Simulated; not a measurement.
Computed with DFT PBE, scalar-relativistic, plane waves, PAW. All cells share a 420 eV cutoff and Γ-centred k meshes spaced at most about 0.3 Å⁻¹ (about 0.25 or finer for metals, 2π included). No spin polarisation.

All energies are static (0 K, no zero-point motion).

Compare these two cells of CsNa4Mg3, each relaxed at this level.

A.

Space group Pmmm (No. 47). a = 3.473 Å, b = 5.568 Å, c = 15.053 Å, α = 90.00°, β = 90.00°, γ = 90.00°
```
atom  site  symmetry       x       y       z
  Cs    1h       mmm  0.5000  0.5000  0.5000
  Na    2s       mm2  0.5000  0.0000  0.1062
  Na    2t       mm2  0.5000  0.5000  0.2265
  Mg    1e       mmm  0.0000  0.5000  0.0000
  Mg    2q       mm2  0.0000  0.0000  0.3125
```

B.

Space group P-1 (No. 2). a = 4.481 Å, b = 5.886 Å, c = 13.282 Å, α = 79.91°, β = 80.44°, γ = 68.11°
```json
{"atom": "Cs", "site": "1d", "symmetry": "-1", "x": "0.5000", "y": "0.0000", "z": "0.0000"}
{"atom": "Na", "site": "2i", "symmetry": "1", "x": "0.7004", "y": "0.3561", "z": "0.2392"}
{"atom": "Na", "site": "2i", "symmetry": "1", "x": "0.0369", "y": "0.2477", "z": "0.6772"}
{"atom": "Mg", "site": "2i", "symmetry": "1", "x": "0.2231", "y": "0.1257", "z": "0.4281"}
{"atom": "Mg", "site": "1h", "symmetry": "-1", "x": "0.5000", "y": "0.5000", "z": "0.5000"}
```

Question: Which is lower in energy, and by how much?

Answer: B is lower, by 58 meV/atom. A has space group Pmmm (No. 47), 36.4 Å³/atom and no gap on its mesh; B has space group P-1 (No. 2), 39.8 Å³/atom and no gap. Counting all near atoms (those within 1.25 times the shortest distance at each site; a plus sign parts nearer from farther groups; a slash parts the counts of unlike sites), A has Cs 2+10, Na 11, Mg 8+4/14 and B has Cs 12, Na 6/9, Mg 11/12. The lower one is the more open, so pressure narrows the difference. Even the lower one lies +0.10 eV/atom against the reference forms of the elements (uncorrected), so neither is stable at this level. Origin: A, invented; B, invented, then shaken at random and relaxed again.

Cells relaxed within their symmetry can be saddle points.
